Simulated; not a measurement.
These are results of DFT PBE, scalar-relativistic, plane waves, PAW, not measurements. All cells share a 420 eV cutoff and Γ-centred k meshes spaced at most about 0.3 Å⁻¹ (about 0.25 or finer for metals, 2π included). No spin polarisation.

These are static total energies at zero pressure.

Question: Order these relaxed structures of CsH6 by energy, lowest first, with the energy over the lowest of them.
1.

```xyz
7
Lattice="0.0000 3.8166 3.8166 3.8166 0.0000 3.8166 3.8166 3.8166 0.0000" Properties=species:S:1:pos:R:3 pbc="T T T"
Cs    3.8166    3.8166    3.8166
H     0.9505    3.8166    3.8166
H     6.6826    3.8166    3.8166
H     3.8166    0.9505    3.8166
H     3.8166    6.6826    3.8166
H     3.8166    3.8166    0.9505
H     3.8166    3.8166    6.6826
```

2.

```xyz
7
Lattice="-4.2450 4.2450 4.2450 4.2450 -4.2450 4.2450 4.2450 4.2450 -4.2450" Properties=species:S:1:pos:R:3 pbc="T T T"
Cs    0.0000    0.0000    0.0000
H     0.0000    0.0000    4.6232
H     0.0000    0.0000    3.8668
H     0.0000    4.6232    0.0000
H     0.0000    3.8668    0.0000
H     4.6232    0.0000    0.0000
H     3.8668    0.0000    0.0000
```

3.

```xyz
7
Lattice="5.5336 0.0000 0.0000 -2.7668 4.7922 0.0000 0.0000 0.0000 9.1785" Properties=species:S:1:pos:R:3 pbc="T T T"
Cs    0.0000    0.0000    0.0000
H    -0.9377    4.4169    4.5892
H    -0.5895    1.7717    4.5892
H     1.5272    3.3959    4.5892
H     4.2940    1.3963    4.5892
H     1.8291    0.3754    4.5892
H     2.1774    3.0205    4.5892
```

Answer: 3 (0 meV/atom), 2 (68 meV/atom), 1 (924 meV/atom). Forms: cell 3 P-62m; cell 2 Im-3m; cell 1 Fm-3m. Counting H atoms around Cs (those within 1.25 times the shortest such distance or 1.15 times the sum of covalent radii, 1.27 where that leaves under three; a plus sign parts nearer from farther groups; the shortest distance is added where it exceeds 1.18 times the sum of covalent radii): cell 3 has Cs 12+12 from 5.0 Å; cell 2 has Cs 6+6; cell 1 has Cs 6. Cell 3 holds H–H pairs as short as in free H₂ molecules (shortest 0.75 Å); cell 2 holds H–H pairs as short as in free H₂ molecules (shortest 0.76 Å) (bonds between like non-metal atoms; other contacts aren't counted). All come from invented guesses. The lowest form computed isn't among them: it has space group P6/mmm (No. 191), 25.7 Å³/atom and lies 4 meV/atom below the best shown.

Weakly bound directions are ill-defined at this level, which has no dispersion term (P-62m, Im-3m), and this can change margins and order among such cells. With hydrogen, zero-point motion can shift such differences by 10 meV/atom or more. Cells relaxed within their symmetry can be saddle points. Some types were kept out of the candidates beforehand, so the set may lack a known form.
